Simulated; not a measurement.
# Structures of SeS3: which is lowest?

Plane-wave DFT with scalar-relativistic PAW potentials, cutoff 420 eV, Γ-centred meshes chosen by cell and gap, Gaussian smearing with energies taken to zero width. Every cell was relaxed (cell and atoms) in a run of its own, within the symmetry of its start. Functional: PBE.

Relaxed structures (starts from databases or built by putting these elements on another compound's sites):
A. R-3c, 8 atoms in the computed cell, a = 6.367 Å, c = 13.192 Å; sites (symmetry × multiplicity) Se -3. × 6, S .2 × 18; start: built
B. Fm-3m, 4 atoms in the computed cell, a = 6.461 Å; sites (symmetry × multiplicity) Se m-3m × 4, S -43m × 8 + m-3m × 4; start: built
C. P6_3/mcm, 8 atoms in the computed cell, a = 5.270 Å, c = 6.445 Å; sites (symmetry × multiplicity) Se -3.m × 2, S m2m × 6; start: built

Task: Rank them by energy. Could pressure change the order?

Result:
| structure | group | E − E(lowest) (meV/atom) | V (Å³/atom) | gap on mesh (eV) |
| --- | --- | --- | --- | --- |
| C | P6_3/mcm | 0.0 | 19.37 | 0.00 |
| A | R-3c | 5.0 | 19.30 | 0.00 |
| B | Fm-3m | 282 | 16.86 | 0.00 |

C and A are level within the 5 meV/atom that separate runs leave open. B is denser by 2.52 Å³/atom, so pressure favours it: ΔE/ΔV, with ΔE in eV and 1 eV/Å³ = 160.2 GPa, gives about 18 GPa for equal enthalpy if both cells were rigid; at such pressures compression changes ΔV much, so this is a scale only. Other structures may lie lower than all of these, and vibrations aren't counted.

Spin polarisation was left out, and a magnetic state may lie lower.

Cost: 3 timed runs behind this (PBE cell relaxation; inputs of 4 to 8 atoms) took 11 s to 1.9 min of wall time each, on one thread of Intel Xeon 6975P-C (Granite Rapids) or Intel Xeon Platinum 8259CL (Skylake/Cascade Lake). Launch command: `dft run input.yaml --threads 1 --pin off --max-ram 2560MiB --backend cpu --events-out ev --progress --plain --runs-dir out`. The hosts were shared with other jobs. The program was a development build.
